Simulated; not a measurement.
Input

```yaml
crystal:
  lattice:
    - [4.7356218935, 0.0, 0.0]
    - [-2.3678109467, 4.1011688625, 0.0]
    - [0.0, 0.0, 2.9238096866]
  atoms:
    - { symbol: Ti, position: [1.0, 0.0, 0.0] }
    - { symbol: Ti, position: [0.3333333333, 0.6666666667, 0.5] }
    - { symbol: Ti, position: [0.6666666667, 0.3333333333, 0.5] }
hamiltonian:
  xc: revpbe
  pseudopotentials:
    kind: paw
    paw:
      Ti: "pseudopotentials/Ti.paw"
basis:
  ecutwfc: 420
  fft_grid_basis: typed
kpoints:
  mp_grid: { grid: [9, 9, 12], shift: [0, 0, 0] }
magnetization:
  spin_polarized: false
scf:
  occupations: { method: fermi_dirac, width: 0.1 }
  lower_state_search: "off"
output:
  stress: true
```

Terminal output

```
Engine: dft, x86_64-unknown-linux-gnu
Pseudopotentials: kind: paw
Pseudopotential: Ti, paw, valence charge 12, recommended cutoff 420 eV (normal) 
Functional definition: revPBE
  parameter kappa = 1.245
  parameter beta = 0.06672455060314922
  exchange = pbe_x(kappa = kappa, mu = beta*pi^2/3)
  correlation = pbe_c(beta = beta)
Crystal: 3 atoms, lattice volume = 56.785 Å³
Basis set: ecut = 420 eV, 1119 PW (Γ)
Bands: 22, of which v1, the nominal top of the filled ones, is band 18 counted from 1 (17 counted from 0)
Symmetry: 24 space group operations
Space group: P6/mmm (ITA 191), of the structure as read, at distance tolerance 3.8e-5 Å
k-points: 84 of 972
Non-local potential: Ti, projectors of the file, l = 0: 3, l = 1: 2, l = 2: 3, l = 3: 1
PAW form: soft (Blöchl's): semilocal exchange-correlation on the pseudo side does not see the compensation charge
PAW frozen core: Ti, regenerated for the run's functional, and the local potential with it (the file was generated under x = pbe(κ = 0.804, μ = 0.2195149727645171), c = pbe(β = 0.06672455060314922))
PAW one-centre angular grid: Ti, 590 points (default); XC on 64 Gauss nodes
Initial density: superposition of atomic densities (neutral atoms: chi_scale 0, normalization atom), corrected by the library's trained network
Initial wavefunctions: pseudopotential atomic-orbital guess
Functional: x = revpbe(κ = 1.245, μ = 0.2195149727645171), c = pbe(β = 0.06672455060314922)
SCF iter   1: F=—  HF=-7508.327783 eV  |F-HF|=—  |Δ(HF+E_count)|=         —  Δρ=9.78e-3  dr2=7.88e-2  ethr=1.77e-3  ⟨swp⟩=3.8  Hψ=6102  notcnv=0
SCF iter   2: F=—  HF=-7508.322783 eV  |F-HF|=—  |Δ(HF+E_count)|=   5.00e-3  Δρ=6.14e-3  dr2=3.61e-2  ethr=2.19e-4  ⟨swp⟩=1.0  Hψ=2520  notcnv=0
SCF iter   3: F=—  HF=-7508.320384 eV  |F-HF|=—  |Δ(HF+E_count)|=   2.40e-3  Δρ=8.71e-4  dr2=8.28e-4  ethr=1.00e-4  ⟨swp⟩=4.6  Hψ=10760  notcnv=0
automatic band count: the SCF goes on with 26 bands, as 22 were too few: the levels above may hold too much charge
SCF iter   4: F=—  HF=-7508.320281 eV  |F-HF|=—  |Δ(HF+E_count)|=   1.02e-4  Δρ=2.15e-4  dr2=5.13e-5  ethr=2.30e-6  ⟨swp⟩=1.0  Hψ=2857  notcnv=0
SCF iter   5: F=—  HF=-7508.320275 eV  |F-HF|=—  |Δ(HF+E_count)|=   5.86e-6  Δρ=4.42e-5  dr2=9.57e-7  ethr=1.42e-7  ⟨swp⟩=2.0  Hψ=2448  notcnv=0
SCF iter   6: F=-7508.320275 eV  HF=-7508.320275 eV  |F-HF|=3.43e-8  |Δ(HF+E_count)|=   1.71e-7  Δρ=1.06e-5  dr2=6.88e-8  ethr=2.78e-10  ⟨swp⟩=4.0  Hψ=6545  notcnv=0
SCF 1 converged in 6 iterations: F = -7508.320275 eV  dr2 = 6.88e-8
SCF converged after 6 iterations
Free energy (F): -7508.320275 eV
Harris-Foulkes:  -7508.320275 eV  (|F-HF|=3.43e-8)
Internal energy: -7508.203564 eV  (E = F + TS)
E sigma→0 (E₀):  -7508.261920 eV
Entropy (-TS):   -0.116711 eV (-38.904 meV/atom)
Fermi energy:    12.031719 eV
--- Per-component energies (eV) ---
  E_band       = -522.131928
  E_kinetic    = 810.904877
  E_local      = -2586.979869  (includes V_loc(G=0)·N_el)
  E_nonlocal   = 22.018667
  E_hartree    = 1052.662008
  E_xc         = -290.695072
  E_vxc        = -362.823318  (∫ρ·V_xc dr)
  E_paw        = -3151.137623  (= ΣΔE_a)
  E_vpaw       = -510.578553  (= ΣTr[D̂ρ^β])
  E_aug_tail   = 0.000383  (compensation charges beyond the density's cutoff)
  E_ewald      = -3364.863551
  E_core_change = -0.113384  (= ΣΔE_core)
  E_smearing   = -0.116711  (= −TS)
  E_closure    = 0.000000  (closes the sum)
  Σ components = -7508.320275   (vs F -7508.320275, Δ=0.00e0)
--- Stress (GPa, compression-positive) ---
       -6.985876       0.000000       0.000000
        0.000000      -6.985876       0.000000
        0.000000       0.000000      -7.282967
  P = ⅓ Tr σ = -7.0849 GPa (-70.849 kbar)
```

Run time: the revPBE equation of state behind this (3 atoms in its input) took 1.8 s of wall time on 2 threads (processor not recorded). The program was a development build.
